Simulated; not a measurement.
CsCl built on the rocksalt prototype, relaxed with r2SCAN in a plane-wave code. It is cubic, Fm-3m (No. 225); a = 7.005 Å in the conventional setting, 42.96 Å³ an atom. Around Cs lie 6 Cl at 3.50 Å; around Cl lie 6 Cs at 3.50 Å.

The axes x, y and z are those of this cell:
```yaml
crystal:
  lattice:
    - [0.00000, 3.50229, 3.50229]
    - [3.50229, 0.00000, 3.50229]
    - [3.50229, 3.50229, 0.00000]
  atoms:
    - { symbol: Cs, position: [0.00000, 0.00000, 0.00000] }
    - { symbol: Cl, position: [0.50000, 0.50000, 0.50000] }
```

Unstrained: The PBE gap is indirect, 4.925 eV (X to Γ), below the direct gap of 4.946 eV at Γ. The r2SCAN gap is indirect, 5.486 eV (X to Γ), below the direct gap of 5.510 eV at Γ. The HSE06 gap is indirect, 6.170 eV (X to Γ), below the direct gap of 6.198 eV at Γ. Meshes: PBE 6×6×6, r2SCAN 6×6×6, HSE06 4×4×4. Strains are changes of length per length, and xy shears are angles. After each strain the atoms were relaxed again with r2SCAN within the symmetry that the strain leaves, so tilts or polar shifts that break it weren't tested; points keep the names that they have in the unstrained zone. Simulation only: spin-unpolarised, and no claim that this is the phase found in nature.

Question: Estimate what uniaxial -1.39 % along z, other directions held does to the gap.

Answer: PBE: the gap goes from 4.925 to 4.938 eV (+0.013 eV). r2SCAN: the gap goes from 5.486 to 5.495 eV (+0.009 eV). HSE06: the gap goes from 6.170 to 6.175 eV (+0.005 eV). The r2SCAN energy rises by 1.0 meV an atom.

Question: One strain changed the r2SCAN stress by xx +2.11, yy +2.11, zz +2.11 GPa (compression positive) and the gap by +0.252 eV (PBE), +0.207 eV (r2SCAN), +0.252 eV (HSE06). Which kind of strain was it, and roughly how large?

Answer: Isotropic -3.61 % on every length. The pattern of the stress gives the kind; the size needs the stiffness, so it is an estimate.

Question: Apply xy shear, engineering strain (angle) -3.43 %. How far does the gap move, against the unstrained cell?

Answer: PBE: the gap goes from 4.925 to 4.912 eV (-0.013 eV). r2SCAN: the gap goes from 5.486 to 5.473 eV (-0.013 eV). HSE06: the gap goes from 6.170 to 6.157 eV (-0.013 eV). The r2SCAN energy rises by 0.5 meV an atom.

The runs are scalar-relativistic, without spin-orbit coupling.

The meshes of the hybrids are coarse, so their gaps aren't converged to the digits shown.

Wall time of the runs with 2 atoms in the input: PBE single point (4 runs), 0.52 to 2.9 s each; r2SCAN single point (4 runs), 1.3 to 5.7 s each; HSE06 single point (4 runs), 16 to 64 s each. They ran on 2 to 4 threads (processor not recorded). Launch command of the longest: `dft run input.yaml --threads 4 --pin off --max-ram 3686MiB --backend cpu --events-out ev --progress --plain --runs-dir out`. The times give a sense of scale, and aren't a controlled comparison. The program was a development build.
